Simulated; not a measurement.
# Computed properties of TeO2

```xyz
3
Lattice="0.0000 2.6928 2.6928 2.6928 0.0000 2.6928 2.6928 2.6928 0.0000" Properties=species:S:1:pos:R:3 pbc="T T T"
Te    0.0000    0.0000    0.0000
O     1.3464    1.3464    1.3464
O     4.0392    4.0392    4.0392
```

Atoms are numbered in the order listed.

The structure comes from a relaxation in the same program, started in the fluorite type, and has space group Fm-3m. Whether it is a known phase or the ground state wasn't checked.

Spin–orbit coupling is left out, though it moves levels of the heavy atoms by tenths of an eV or more.

Methods: DFT, PBE, all-electron LAPW, scalar-relativistic; DFT, PBE, PAW with the program's default frozen-core files, scalar-relativistic.

For LAPW: a Γ-centred 11×11×11 k mesh, Fermi–Dirac smearing of 0.05 eV, basis error target 0.5 meV/atom, no spin polarisation. PAW takes a cutoff of 420 eV at this cell. The runs share mesh, smearing and spin set-up. Values come from LAPW unless marked.

```yaml
Band_gap: 0.82 eV, indirect from L (0.5, 0.5, 0.5) to the line Γ–X (0.5, 0, 0.5)
Smallest_direct_gap_on_the_path: 2.38 eV
Löwdin_charges_with_0.19_e_of_the_cell_spilling_out_of_the_atomic_basis_so_their_sizes_and_signs_hang_on_that_basis: Te1 1.81, O2 -0.81 e
Bader_charges_from_the_PAW_run: Te1 +2.23, O2 -1.12 e
Volume_per_atom: 13.02 Å³
Pressure_at_this_cell: 0.3 kbar
```

Run times: of two timed runs behind this (inputs of 3 atoms), the shorter needed 21 s of wall time and the longer 36 s, on one thread of Arm Neoverse V2. Launch command: `dft run input.yaml --threads 1 --pin off --max-ram 4096MiB --backend cpu --events-out ev --progress --plain --runs-dir out`. The hosts were shared, so the times are rough. The program was a development build.
